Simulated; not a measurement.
All numbers below come from DFT PBE, scalar-relativistic, plane waves, PAW. All cells share a 420 eV cutoff and Γ-centred k meshes spaced at most about 0.3 Å⁻¹ (about 0.25 or finer for metals, 2π included). No spin polarisation.

These are static total energies at zero pressure.

Compare these two cells of HfZr₂Si₂, each relaxed at this level.

A.

```cif
data_structure
_symmetry_space_group_name_H-M 'P-3m1'
_symmetry_Int_Tables_number 164
_cell_length_a 4.4179
_cell_length_b 4.4179
_cell_length_c 7.5041
_cell_angle_alpha 90.000
_cell_angle_beta 90.000
_cell_angle_gamma 120.000
_cell_volume 126.84
loop_
_atom_site_label
_atom_site_type_symbol
_atom_site_symmetry_multiplicity
_atom_site_Wyckoff_symbol
_atom_site_fract_x
_atom_site_fract_y
_atom_site_fract_z
_atom_site_occupancy
Zr1 Zr 2 d 0.33333 0.66667 0.72176 1
Hf1 Hf 1 b 0.00000 0.00000 0.50000 1
Si1 Si 2 c 0.00000 0.00000 0.84815 1
```

B.

```cif
data_structure
_symmetry_space_group_name_H-M 'I4/mmm'
_symmetry_Int_Tables_number 139
_cell_length_a 4.0269
_cell_length_b 4.0269
_cell_length_c 11.9258
_cell_angle_alpha 90.000
_cell_angle_beta 90.000
_cell_angle_gamma 90.000
_cell_volume 193.38
loop_
_atom_site_label
_atom_site_type_symbol
_atom_site_symmetry_multiplicity
_atom_site_Wyckoff_symbol
_atom_site_fract_x
_atom_site_fract_y
_atom_site_fract_z
_atom_site_occupancy
Zr1 Zr 4 d 0.50000 0.00000 0.25000 1
Hf1 Hf 2 a 0.00000 0.00000 0.00000 1
Si1 Si 4 e 0.50000 0.50000 0.09514 1
```

Problem. Which is lower in energy, and by how much?

Solution. B is lower, by 0.85 eV/atom. A has space group P-3m1 (No. 164), 25.4 Å³/atom and no gap on its mesh; B has space group I4/mmm (No. 139), 19.3 Å³/atom and no gap. Counting Si atoms around Hf and Zr (those within 1.25 times the shortest such distance or 1.15 times the sum of covalent radii, 1.27 where that leaves under three), A has Hf 2, Zr 3 and B has Hf 8, Zr 4. A and B both hold Si–Si pairs. The denser one is the lower, and pressure would at first widen the difference. In A, Zr has 3 Si at 2.72 Å and 3 Hf at 3.05 Å; Hf has 2 Si at 2.61 Å and 6 Zr at 3.05 Å; Si has 1 Si at 2.28 Å, 1 Hf at 2.61 Å and 3 Zr at 2.72 Å. In B, Zr has 4 Si at 2.73 Å, 4 Zr at 2.85 Å and 4 Hf at 3.60 Å; Hf has 8 Si at 3.07 Å and 8 Zr at 3.60 Å; Si is surrounded by 1 Si at 2.27 Å, 4 Zr at 2.73 Å and 4 Hf at 3.07 Å. Both come from invented guesses.

These runs have no spin–orbit coupling, which can matter for Hf. Cells relaxed within their symmetry can be saddle points.
